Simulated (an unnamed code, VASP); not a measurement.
# GaHN (armchair GaN ribbon N=4 H edges): VASP beside the unnamed code

Aim: how closely do two programs agree when they are given the same cell, functional and k mesh? The cell is taken from a series of runs on this material, whose earlier steps may have relaxed, scaled, displaced or heated it; both programs get it as it stands. Other levels of theory on this material are compared in a session of their own.

Main program and level: unnamed code; plane waves, with VASP 6.6.1 beside it; r2SCAN and PBE, spin-orbit coupling.

## 1. The structure

The cell holds 12 atoms: 4 Ga, 4 N and 4 H. Its edges and angles: a = 14.456 Å, b = 7.000 Å, c = 5.581 Å, α = 90.0°, β = 90.0°, γ = 90.0°. Vacuum lies along a and b. The structure's axis is c.

Structure file:

```cif
data_structure
_symmetry_space_group_name_H-M 'P 1'
_symmetry_Int_Tables_number 1
_cell_length_a 14.4560
_cell_length_b 7.0000
_cell_length_c 5.5810
_cell_angle_alpha 90.000
_cell_angle_beta 90.000
_cell_angle_gamma 90.000
_cell_volume 564.75
loop_
_atom_site_label
_atom_site_type_symbol
_atom_site_fract_x
_atom_site_fract_y
_atom_site_fract_z
_atom_site_occupancy
Ga1 Ga 0.33125 0.50000 0.99862 1
Ga2 Ga 0.55408 0.50000 0.00668 1
Ga3 Ga 0.44595 0.50000 0.50668 1
Ga4 Ga 0.66878 0.50000 0.49862 1
N5 N 0.33903 0.50000 0.32664 1
N6 N 0.55671 0.50000 0.33857 1
N7 N 0.44332 0.50000 0.83857 1
N8 N 0.66100 0.50000 0.82664 1
H9 H 0.76301 0.50000 0.36398 1
H10 H 0.27839 0.50000 0.41957 1
H11 H 0.23702 0.50000 0.86398 1
H12 H 0.72164 0.50000 0.91957 1
```

## 2. VASP: single point, r2SCAN

With cell and atoms fixed, the geometry can't cause a difference; cores, projectors, grids and the points listed under the comparison can.

Lines of VASP's logs that name or quote its potential files are left out.

File INCAR:

```
SYSTEM = GaHN
PREC = Accurate
ENCUT = 580
EDIFF = 1E-06
NELM = 120
ISMEAR = -1
SIGMA = 0.05
LREAL = .FALSE.
ALGO = Normal
METAGGA = R2SCAN
LASPH = .TRUE.
NBANDS = 50
LORBIT = 11
LWAVE = .FALSE.
LCHARG = .FALSE.
ISIF = 2
GGA_COMPAT = .FALSE.
EFERMI = MIDGAP
LMIXTAU = .TRUE.
KPAR = 2
```

File POSCAR:

```
GaHN
1.0
   14.4560000000      0.0000000000      0.0000000000
    0.0000000000      7.0000000000      0.0000000000
    0.0000000000      0.0000000000      5.5810176023
Ga N H
4 4 4
Direct
    0.3312506200      0.5000000000      0.9986157100
    0.5540789075      0.5000000000      0.0066806960
    0.4459542095      0.5000000000      0.5066806960
    0.6687824970      0.5000000000      0.4986157100
    0.3390337130      0.5000000000      0.3266417370
    0.5567132215      0.5000000000      0.3385689600
    0.4433198955      0.5000000000      0.8385689600
    0.6609994040      0.5000000000      0.8266417370
    0.7630096360      0.5000000000      0.3639758050
    0.2783940180      0.5000000000      0.4195711450
    0.2370234810      0.5000000000      0.8639758050
    0.7216390990      0.5000000000      0.9195711450
```

File KPOINTS:

```
Automatic mesh
0
Gamma
1 1 11
0 0 0
```

Potentials, in the order of the species: Ga_d, N and H (PBE family, release 64).

Run with:

```bash
mpirun -np 2 vasp_std
```

Numbers of over 12 decimals in the logs are rounded to 6 here.

The program printed:

```text
[banner, memory and clock lines left out]
running    2 mpi-ranks, on    1 nodes
 distrk:  each k-point on    1 cores,    2 groups
 distr:  one band on    1 cores,    1 groups

 POSCAR found type information on POSCAR GaN H
 POSCAR found :  3 types and      12 ions
|                                                                             |
|               ----> ADVICE to this user running VASP <----                  |
|                                                                             |
|     You enforced a specific xc type in the INCAR file but a different       |
|     [... a line on the potential file left out ...]
|     I HOPE YOU KNOW WHAT YOU ARE DOING!                                     |
|                                                                             |

 LDA part: xc-table for (None), standard interpolation
 POSCAR, INCAR and KPOINTS ok, starting setup
 FFT: planning ... GRIDC
 FFT: planning ... GRID_SOFT
 FFT: planning ... GRID
 WAVECAR not read
 entering main loop
       N       E                     dE             d eps       ncg     rms          rms(c)
DAV:   1     0.604238379771E+03    0.60424E+03   -0.35163E+04   624   0.156E+03
DAV:   2     0.163909015519E+02   -0.58785E+03   -0.56131E+03   744   0.360E+02
DAV:   3    -0.111647249299E+03   -0.12804E+03   -0.12680E+03   768   0.164E+02
DAV:   4    -0.122547775581E+03   -0.10901E+02   -0.10824E+02   832   0.527E+01
DAV:   5    -0.122861559371E+03   -0.31378E+00   -0.31337E+00   824   0.887E+00    0.174E+01
DAV:   6    -0.104063736412E+03    0.18798E+02   -0.33939E+01  1008   0.556E+01    0.618E+00
DAV:   7    -0.989254546485E+02    0.51383E+01   -0.68617E+00   716   0.142E+01    0.440E+00
DAV:   8    -0.103222315260E+03   -0.42969E+01   -0.26540E+00   752   0.246E+01    0.179E+00
DAV:   9    -0.996002547437E+02    0.36221E+01   -0.15790E+00   632   0.102E+01    0.154E+00
DAV:  10    -0.981329610085E+02    0.14673E+01   -0.36904E-01   680   0.711E+00    0.449E-01
DAV:  11    -0.981030736444E+02    0.29887E-01   -0.46658E-01   632   0.452E+00    0.612E-01
DAV:  12    -0.977870667059E+02    0.31601E+00   -0.14409E-01   654   0.300E+00    0.422E-01
DAV:  13    -0.974198013166E+02    0.36727E+00   -0.15847E-01   600   0.387E+00    0.203E-01
DAV:  14    -0.972218673279E+02    0.19793E+00   -0.75519E-02   600   0.231E+00    0.249E-01
[...]
DAV:  36    -0.973703407034E+02   -0.11358E-03   -0.81440E-05   600   0.536E-02    0.460E-03
DAV:  37    -0.973703482782E+02   -0.75748E-05   -0.60709E-06   672   0.191E-02    0.402E-03
DAV:  38    -0.973703730034E+02   -0.24725E-04   -0.88336E-06   516   0.268E-02    0.251E-03
DAV:  39    -0.973704112044E+02   -0.38201E-04   -0.97235E-06   560   0.235E-02    0.179E-03
DAV:  40    -0.973704232573E+02   -0.12053E-04   -0.71337E-06   516   0.211E-02    0.213E-03
DAV:  41    -0.973704354283E+02   -0.12171E-04   -0.43831E-06   468   0.179E-02    0.534E-04
DAV:  42    -0.973704370194E+02   -0.15912E-05   -0.10289E-06   448   0.873E-03    0.444E-04
DAV:  43    -0.973704364212E+02    0.59821E-06   -0.31816E-07   422   0.481E-03
   1 F= -.97370436E+02 E0= -.97370436E+02  d E =-.431626E-16
```

From OUTCAR (step 2):

```text
ion  position               nearest neighbor table
   1  0.331  0.500  0.999-  11 1.56   5 1.83   7 1.85
   2  0.554  0.500  0.007-   8 1.84   6 1.85   7 1.86
   3  0.446  0.500  0.507-   5 1.84   7 1.85   6 1.86
   4  0.669  0.500  0.499-   9 1.56   8 1.83   6 1.85
   5  0.339  0.500  0.327-  10 1.02   1 1.83   3 1.84
   6  0.557  0.500  0.339-   4 1.85   2 1.85   3 1.86
   7  0.443  0.500  0.839-   1 1.85   3 1.85   2 1.86
   8  0.661  0.500  0.827-  12 1.02   4 1.83   2 1.84
   9  0.763  0.500  0.364-   4 1.56
  10  0.278  0.500  0.420-   5 1.02
  11  0.237  0.500  0.864-   1 1.56
  12  0.722  0.500  0.920-   8 1.02

  LATTYP: Found a simple orthorhombic cell.
 ALAT       =     5.5810176023
 B/A-ratio  =     1.2542515539
 C/A-ratio  =     2.5902086376

 Subroutine GETGRP returns: Found  4 space group operations
 (whereof  2 operations were pure point group operations)

The static configuration has the point symmetry C_1h.
 The point group associated with its full space group is C_2v.

 Found      6 irreducible k-points:

   k-points           NKPTS =      6   k-points in BZ     NKDIM =      6   number of bands    NBANDS=     50

   dimension x,y,z NGX =   120 NGY =   56 NGZ =   48
   dimension x,y,z NGXF=   240 NGYF=  112 NGZF=   96

   ENCUT  =  580.0 eV  42.63 Ry    6.53 a.u.  28.39 13.75 10.96*2*pi/ulx,y,z

   NELECT =      76.0000    total number of electrons

 k-points in reciprocal lattice and weights: Automatic mesh
   0.00000000  0.00000000  0.00000000       0.091
   0.00000000  0.00000000  0.09090909       0.182
   0.00000000  0.00000000  0.18181818       0.182
   0.00000000  0.00000000  0.27272727       0.182
   0.00000000  0.00000000  0.36363636       0.182
   0.00000000  0.00000000  0.45454545       0.182

 average (electrostatic) potential at core
       1 -77.1962       2 -77.0698       3 -77.0698       4 -77.1962       5 -73.5859
       6 -73.4915       7 -73.4915       8 -73.5859       9 -40.7808      10 -43.6767
      11 -40.7808      12 -43.6767

 E-fermi :  -2.0577

 k-point     1 :       0.0000    0.0000    0.0000
  band No.  band energies     occupation
    ...
     34      -4.8918      2.00000
     35      -4.8416      2.00000
     36      -4.7458      2.00000
     37      -3.9880      2.00000
     38      -3.9219      2.00000
     39      -0.1935      0.00000
     40       1.0416      0.00000
     41       1.2661      0.00000
     42       1.6209      0.00000
     43       1.6719      0.00000
    ...

 k-point     2 :       0.0000    0.0000    0.0909
  band No.  band energies     occupation
    ...
     34      -4.8724      2.00000
     35      -4.8712      2.00000
     36      -4.7973      2.00000
     37      -4.0454      2.00000
     38      -3.9399      2.00000
     39      -0.1508      0.00000
     40       1.0312      0.00000
     41       1.2849      0.00000
     42       1.5901      0.00000
     43       1.7065      0.00000
    ...

 k-point     3 :       0.0000    0.0000    0.1818
  band No.  band energies     occupation
    ...
     34      -4.9561      2.00000
     35      -4.9546      2.00000
     36      -4.8159      2.00000
     37      -4.2056      2.00000
     38      -3.9935      2.00000
     39      -0.0177      0.00000
     40       1.0092      0.00000
     41       1.3182      0.00000
     42       1.4986      0.00000
     43       1.8013      0.00000
    ...

  Total       -3.3571660      0.4365349     -3.4894026      0.0000000      0.0000000      0.0000000
  in kB       -9.5240973      1.2384258     -9.8992453      0.0000000      0.0000000      0.0000000
  external PRESSURE =      -6.0616389 kB  Pullay stress =       0.0000000 kB

  energy-cutoff  :      580.00
  volume of cell :      564.75
      direct lattice vectors                 reciprocal lattice vectors
    14.456000000  0.000000000  0.000000000     0.069175429  0.000000000  0.000000000
     0.000000000  7.000000000  0.000000000     0.000000000  0.142857143  0.000000000
     0.000000000  0.000000000  5.581017602     0.000000000  0.000000000  0.179178793

 POSITION                                       TOTAL-FORCE (eV/Angst)
 -----------------------------------------------------------------------------------
      4.78856      3.50000      5.57329         0.097454      0.000000      0.032444
      8.00976      3.50000      0.03729        -0.015265      0.000000     -0.003193
      6.44671      3.50000      2.82779         0.015265      0.000000     -0.003193
      9.66792      3.50000      2.78278        -0.097454      0.000000      0.032444
      4.90107      3.50000      1.82299         0.008785      0.000000      0.026123
      8.04785      3.50000      1.88956        -0.006811      0.000000     -0.006764
      6.40863      3.50000      4.68007         0.006811      0.000000     -0.006764
      9.55541      3.50000      4.61350        -0.008785      0.000000      0.026123
     11.03007      3.50000      2.03136        -0.167642      0.000000      0.090628
      4.02446      3.50000      2.34163         0.220132      0.000000     -0.139237
      3.42641      3.50000      4.82186         0.167642      0.000000      0.090628
     10.43201      3.50000      5.13214        -0.220132      0.000000     -0.139237
 -----------------------------------------------------------------------------------
    total drift:                                0.000010     -0.000000      0.046484

  FREE ENERGIE OF THE ION-ELECTRON SYSTEM (eV)
  ---------------------------------------------------
  free  energy   TOTEN  =       -97.3704364212 eV

  energy  without entropy=      -97.3704364212  energy(sigma->0) =      -97.37043642

 total charge
# of ion       s       p       d       tot
------------------------------------------
    1        0.838   0.894  10.107  11.840
    2        0.802   0.887  10.167  11.855
    3        0.802   0.887  10.167  11.855
    4        0.838   0.894  10.107  11.840
    5        1.219   2.627   0.000   3.846
    6        1.224   2.534   0.000   3.757
    7        1.224   2.534   0.000   3.757
    8        1.219   2.627   0.000   3.846
    9        0.538   0.010   0.000   0.549
   10        0.632   0.089   0.000   0.721
   11        0.538   0.010   0.000   0.549
   12        0.632   0.089   0.000   0.721
--------------------------------------------------
tot         10.507  14.081  40.547  65.135

[... 3 further parts left out ...]
```

## 3. The unnamed code: single point, r2SCAN

The unnamed code runs on its default PAW (the set named soft_2) files.

The same cell, functional, mesh and smearing now go to the unnamed code, which takes its cutoff from its data sets.

File input.yaml:

```yaml
crystal:
  lattice:
    - [14.456, 0.0, 0.0]
    - [0.0, 7.0, 0.0]
    - [0.0, 0.0, 5.5810176023]
  atoms:
    - { symbol: Ga, position: [0.33125062, 0.5, 0.99861571] }
    - { symbol: Ga, position: [0.554078907, 0.5, 0.006680696] }
    - { symbol: "N", position: [0.339033713, 0.5, 0.326641737] }
    - { symbol: "N", position: [0.556713221, 0.5, 0.33856896] }
    - { symbol: H, position: [0.763009636, 0.5, 0.363975805] }
    - { symbol: H, position: [0.278394018, 0.5, 0.419571145] }
    - { symbol: Ga, position: [0.445954209, 0.5, 0.506680696] }
    - { symbol: Ga, position: [0.668782497, 0.5, 0.49861571] }
    - { symbol: "N", position: [0.443319895, 0.5, 0.83856896] }
    - { symbol: "N", position: [0.660999404, 0.5, 0.826641737] }
    - { symbol: H, position: [0.237023481, 0.5, 0.863975805] }
    - { symbol: H, position: [0.721639099, 0.5, 0.919571145] }
kpoints:
  mp_grid: { grid: [1, 1, 11] }
  band_path: { path: ["Γ", Z], npoints: 50 }
scf:
  occupations: { method: fermi_dirac, width: 0.05 }
hamiltonian:
  xc: r2scan
```

Run with:

```bash
dft run input.yaml --threads 8 --pin off --max-ram 16384MiB --backend cpu --events-out ev --progress --plain --runs-dir out
```

The program printed:

```text
Engine: dft, x86_64-unknown-linux-gnu
Pseudopotentials: kind: paw
Pseudopotential: Ga, paw, valence charge 13, recommended cutoff 500 eV (meta_gga), Ga.paw
Pseudopotential: N, paw, valence charge 5, recommended cutoff 500 eV (meta_gga), N.paw
Pseudopotential: H, paw, valence charge 1, recommended cutoff 500 eV (meta_gga), H.paw
Functional definition: r2SCAN
  parameter k0 = 0.174
  parameter k1 = 0.065
  parameter a1 = 4.9479
  exchange = r2scan_x(k0 = k0, k1 = k1, a1 = a1)
  correlation = r2scan_c
Crystal: 12 atoms, lattice volume = 564.754 Å³
Basis set: ecut = 500 eV, 14349 PW (Γ), exchange–correlation on 432×216×180 points (64 copies of the dense FFT grid, shifted against one another)
Bands: 50, of which v1, the nominal top of the filled ones, is band 38 counted from 1 (37 counted from 0)
Symmetry: 4 space group operations
Space group: Pmc21 (ITA 26), of the structure as read, at distance tolerance 8.3e-5 Å
k-points: 6 of 11 (time reversal used)
Non-local potential: Ga, projectors of the file, l = 0: 2, l = 1: 2, l = 2: 3, l = 3: 1
Non-local potential: N, projectors of the file, l = 0: 2, l = 1: 2, l = 2: 1
Non-local potential: H, projectors of the file, l = 0: 2, l = 1: 1
PAW form: soft (Blöchl's): semilocal exchange-correlation on the pseudo side does not see the compensation charge
PAW frozen core: Ga, regenerated for the run's functional (the file was generated under x = pbe(κ = 0.804, μ = 0.219515), c = pbe(β = 0.066725))
PAW frozen core: N, regenerated for the run's functional (the file was generated under x = pbe(κ = 0.804, μ = 0.219515), c = pbe(β = 0.066725))
PAW one-centre angular grid: Ga, 590 points (default); XC on 160 Gauss nodes
PAW one-centre angular grid: N, 302 points (default); XC on 160 Gauss nodes
PAW one-centre angular grid: H, 302 points (default); XC on 160 Gauss nodes
Initial density: superposition of atomic densities (neutral atoms: chi_scale 0, normalization atom), corrected by the library's trained network
Initial wavefunctions: pseudopotential atomic-orbital guess
Functional: x = r2scan, c = r2scan; τ floored in thin density (d = 2e-4 eV/Å³)
SCF iter   1: F=—  HF=-16765.319367 eV  |F-HF|=—  |Δ(HF+E_count)|=         —  Δρ=5.45e-3  dr2=7.47e-2  dr2_τ=4.63e-1  ethr=1.77e-3  ⟨swp⟩=7.5  Hψ=1419  notcnv=0  defer=3
preconditioner: auto → Resta (q_TF=auto, 1.953 Å⁻¹)  ε∞=1.7  [insulator: Δε(μ)=3.716 eV  Ē_g=15.783 eV  σ=0.050 eV  W_gap=1.00  n_scr=70 (ndim 8)  ℏωp=13.6 eV  f_vac=0.673  D(μ)=0.00/eV (n_scr^D=0)  ε∞_Penn≈1.7  vacuum switching on, ρ_ref=1.8e-2 e/Å³]
SCF iter   2: F=—  HF=-16765.291782 eV  |F-HF|=—  |Δ(HF+E_count)|=   2.76e-2  Δρ=2.04e-3  dr2=1.25e-2  dr2_τ=5.50e-4  ethr=9.83e-5  ⟨swp⟩=3.5  Hψ=646  notcnv=0  defer=34
SCF iter   3: F=—  HF=-16765.295719 eV  |F-HF|=—  |Δ(HF+E_count)|=   3.94e-3  Δρ=1.32e-3  dr2=3.87e-3  dr2_τ=1.94e-4  ethr=1.65e-5  ⟨swp⟩=2.7  Hψ=515  notcnv=0  defer=34
SCF iter   4: F=—  HF=-16765.299408 eV  |F-HF|=—  |Δ(HF+E_count)|=   3.69e-3  Δρ=4.01e-4  dr2=1.06e-3  dr2_τ=1.79e-4  ethr=5.09e-6  ⟨swp⟩=3.7  Hψ=540  notcnv=0  defer=34
SCF iter   5: F=—  HF=-16765.299214 eV  |F-HF|=—  |Δ(HF+E_count)|=   1.94e-4  Δρ=7.84e-5  dr2=2.58e-5  dr2_τ=2.94e-6  ethr=1.39e-6  ⟨swp⟩=2.0  Hψ=518  notcnv=0  defer=34
SCF iter   6: F=—  HF=-16765.299187 eV  |F-HF|=—  |Δ(HF+E_count)|=   2.70e-5  Δρ=2.99e-5  dr2=3.38e-6  dr2_τ=4.25e-7  ethr=3.40e-8  ⟨swp⟩=2.7  Hψ=569  notcnv=0  defer=34
SCF iter   7: F=—  HF=-16765.299200 eV  |F-HF|=—  |Δ(HF+E_count)|=   1.33e-5  Δρ=8.70e-6  dr2=4.69e-7  dr2_τ=3.56e-8  ethr=4.45e-9  ⟨swp⟩=2.0  Hψ=526  notcnv=0  defer=34
SCF iter   8: F=-16765.299201 eV  HF=-16765.299201 eV  |F-HF|=7.39e-8  |Δ(HF+E_count)|=   5.90e-7  Δρ=2.21e-6  dr2=2.38e-8  dr2_τ=2.82e-9  ethr=1.32e-10  ⟨swp⟩=15.5  Hψ=1328  notcnv=0
SCF 1 converged in 8 iterations: F = -16765.299201 eV  dr2 = 2.38e-8
  greatest PAW one-centre occupation: 0.995 electrons in one spin orbital (limit 2), on the Ga atom at site 6 (counted from 0), in its partial waves of l = 2
NSCF: frozen V_eff on 51 k-points
SCF converged after 8 iterations
Free energy (F): -16765.299201 eV
Harris-Foulkes:  -16765.299201 eV  (|F-HF|=7.39e-8)
Internal energy: -16765.299201 eV  (E = F + TS)
E sigma→0 (E₀):  -16765.299201 eV
Fermi energy:    -1.319611 eV
--- Per-component energies (eV) ---
  E_band       = -978.277270
  E_kinetic    = 1032.388966
  E_local      = -25372.271953  (includes V_loc(G=0)·N_el)
  E_nonlocal   = 1902.072591
  E_hartree    = 11917.132873
  E_xc         = -516.959168
  E_vxc        = -619.853725  (∫ρ·V_xc dr)
  E_paw        = -8539.744833  (= ΣΔE_a)
  E_vpaw       = -1791.726109  (= ΣTr[D̂ρ^β])
  E_aug_tail   = -0.001884  (compensation charges beyond the density's cutoff)
  E_vtau       = 36.837606  (kinetic-family band-sum trace: ∫τ·v_τ [+ j·A + Jᵃ·Aᵃ] dr)
  E_ewald      = 2814.814745
  E_core_change = -2.730538  (= ΣΔE_core)
  E_smearing   = -0.000000  (= −TS)
  E_closure    = -0.000000  (closes the sum)
  Σ components = -16765.299201   (vs F -16765.299201, Δ=0.00e0)
--- Band table (eV; the first three rows and the last of 6) ---
  k-point 0: bands = [... 34 lower, -4.1205, -4.0279, -3.2602, -3.1934, 0.5254, 1.7835, 2.0069, 2.3249, ... 8 higher]
  k-point 1: bands = [... 34 lower, -4.1450, -4.0793, -3.3176, -3.2115, 0.5681, 1.7729, 2.0258, 2.2977, ... 8 higher]
  k-point 2: bands = [... 34 lower, -4.2335, -4.0884, -3.4779, -3.2651, 0.7010, 1.7505, 2.0593, 2.2149, ... 8 higher]
  k-point 5: bands = [... 34 lower, -4.5602, -4.2868, -3.7368, -3.5983, 1.5980, 1.8108, 1.8973, 1.9115, ... 8 higher]
```

Elapsed: 13 s, on 8 threads of Intel Xeon Platinum 8488C (Sapphire Rapids), shared host; peak memory 3.2 GiB.

In the SCF lines HF is the Harris–Foulkes energy and dr2 the Hartree energy of the density residual, in eV; the loop may stop once dr2 is under the threshold and the program's other checks hold. Hψ counts applications of the Hamiltonian.

## 4. Comparison

Known differences besides the potentials themselves: VASP keeps PBE cores, the unnamed code makes them for the functional; the cutoff is 500 eV in the unnamed code and 580 eV in VASP. Total energies have different zeros and are not compared.

Both answers:

| quantity | unnamed code | VASP | difference |
| --- | --- | --- | --- |
| gap on the k mesh (eV) | 3.719 | 3.728 | -0.010 |

A gap on the mesh is an upper bound, since the band edges may lie between its points.

## 5. The unnamed code: single point, PBE, spin-orbit coupling

With cell and atoms fixed, the geometry can't cause a difference; cores, projectors, grids and the points listed under the comparison can.

The cell is taken from a series of runs on this material, whose earlier steps may have relaxed, scaled, displaced or heated it; both programs get it as it stands.

input.yaml, as its differences from that of step 3:

```diff
@@ -19,3 +19,3 @@
 kpoints:
-  mp_grid: { grid: [1, 1, 11] }
+  mp_grid: { grid: [1, 1, 9] }
   band_path: { path: ["Γ", Z], npoints: 50 }
@@ -24,2 +24,6 @@
 hamiltonian:
-  xc: r2scan
+  xc: pbe
+  pseudopotentials: { kind: paw_fr }
+magnetization:
+  noncollinear: true
+  spin_orbit: true
```

The program printed:

```text
[...]
non-collinear run that drives no moment, with spin-orbit: no starting moment large enough to seed its density (crystal.atoms[].spin), no starting occupations that ask for one, no magnetisation constraint and no magnetic field, so the semilocal B_xc is pinned to zero
Crystal: 12 atoms, lattice volume = 564.754 Å³
Basis set: ecut = 420 eV, 11029 PW (Γ)
[...]
k-point 0: bands = [... 72 lower, -2.9917, -2.9917, -2.9269, -2.9269, 0.3019, 0.3019, 1.5395, 1.5395, ... 20 higher]
  k-point 1: bands = [... 72 lower, -3.0761, -3.0761, -2.9532, -2.9532, 0.3615, 0.3615, 1.5261, 1.5261, ... 20 higher]
  k-point 2: bands = [... 72 lower, -3.3033, -3.3033, -3.0306, -3.0306, 0.5490, 0.5490, 1.5041, 1.5041, ... 20 higher]
  k-point 4: bands = [... 72 lower, -3.4757, -3.4757, -3.3090, -3.3090, 1.2573, 1.2573, 1.5570, 1.5570, ... 20 higher]
[key lines of the parts left out:]
SCF converged after 10 iterations
Magnetization: |M| = 0.0000 μB,  M = (+0.0000, +0.0000, +0.0000) μB
Free energy (F): -16732.482507 eV
Fermi energy:    -1.298558 eV
```

Wall time 58 s (8 threads of Intel Xeon Platinum 8488C (Sapphire Rapids), shared host); peak memory 6.4 GiB.

(Part 1 of 2 ends here.)

[Lines on the potential files, build, host, timing and source positions are cut from VASP's logs without a mark.]

[Logs are printed without paths, hosts, clocks, repeated set-up lines and the standing remarks that a program may print on its own settings, such as how far it seeks lower states.]

[Hosts, paths, dates, database ids (printed as entryN), source tags and the programs' standing remarks are cut or masked in the printed files.]

[VASP runs that did not converge can be left out without a line of their own.]
